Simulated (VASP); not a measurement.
The system is MgB2.

```
CELL_PARAMETERS angstrom
3.86321 0.00000 0.00000
-1.93161 3.34564 0.00000
0.00000 0.00000 4.84778
ATOMIC_POSITIONS crystal
Mg 0.33333 0.66667 0.25000
Mg 0.66667 0.33333 0.75000
B 0.00000 0.00000 0.00000
B 0.00000 0.00000 0.50000
B 0.33333 0.66667 0.75000
B 0.66667 0.33333 0.25000
```

The cell was built by a generator and needn't be a form met in nature.

```yaml
Program: VASP 6.6.1
Task: relaxation of cell and atoms
Functional: PBE
Potentials_or_basis: VASP PAW PBE potentials, release 64 (Mg, B)
Cutoff: 600 eV
k_mesh: 12 × 12 × 8
Occupations: gaussian, width 0.1 eV
Spin: no spin polarisation
```

At the start: pressure -1.4 GPa; volume 10.44 Å³/atom.

Task: Where does the relaxation end?

Result: Over 7 steps the energy falls by 10.0 meV/atom and the volume is 10.39 Å³/atom (-0.5 %); space group P6_3/mmc (No. 194, to 0.05 Å).

The path:
| step | energy change (eV) | largest force (eV/Å) | pressure (GPa) | volume (Å³) |
| --- | --- | --- | --- | --- |
| 1 | 0.0000 | 0.0000 | -1.39 | 62.66 |
| 2 | -0.0129 | 0.0000 | -0.26 | 61.84 |
| 3 | -0.0218 | 0.0000 | 1.85 | 60.56 |
| 4 | -0.0300 | 0.0000 | 2.03 | 60.52 |
| 5 | -0.0434 | 0.0000 | 2.81 | 60.39 |
| 6 | -0.0562 | 0.0000 | 1.38 | 61.33 |
| 7 | -0.0603 | 0.0000 | -0.04 | 62.33 |

Final structure:
```cif
data_structure
_symmetry_space_group_name_H-M 'P 1'
_symmetry_Int_Tables_number 1
_cell_length_a 3.9596
_cell_length_b 3.9596
_cell_length_c 4.5906
_cell_angle_alpha 90.000
_cell_angle_beta 90.000
_cell_angle_gamma 120.000
_cell_volume 62.33
loop_
_atom_site_label
_atom_site_type_symbol
_atom_site_fract_x
_atom_site_fract_y
_atom_site_fract_z
_atom_site_occupancy
Mg1 Mg 0.33333 0.66667 0.25000 1
Mg2 Mg 0.66667 0.33333 0.75000 1
B1 B 0.00000 0.00000 0.00000 1
B2 B 0.00000 0.00000 0.50000 1
B3 B 0.33333 0.66667 0.75000 1
B4 B 0.66667 0.33333 0.25000 1
```

Run time: the PBE cell relaxation behind this (6 atoms in its input) needed 3.4 min (wall time) on one MPI rank of Intel Xeon Platinum 8559C (Emerald Rapids). Command: `mpirun -np 1 vasp_std > vasp.out`. The host was shared with other jobs, which can slow a run.
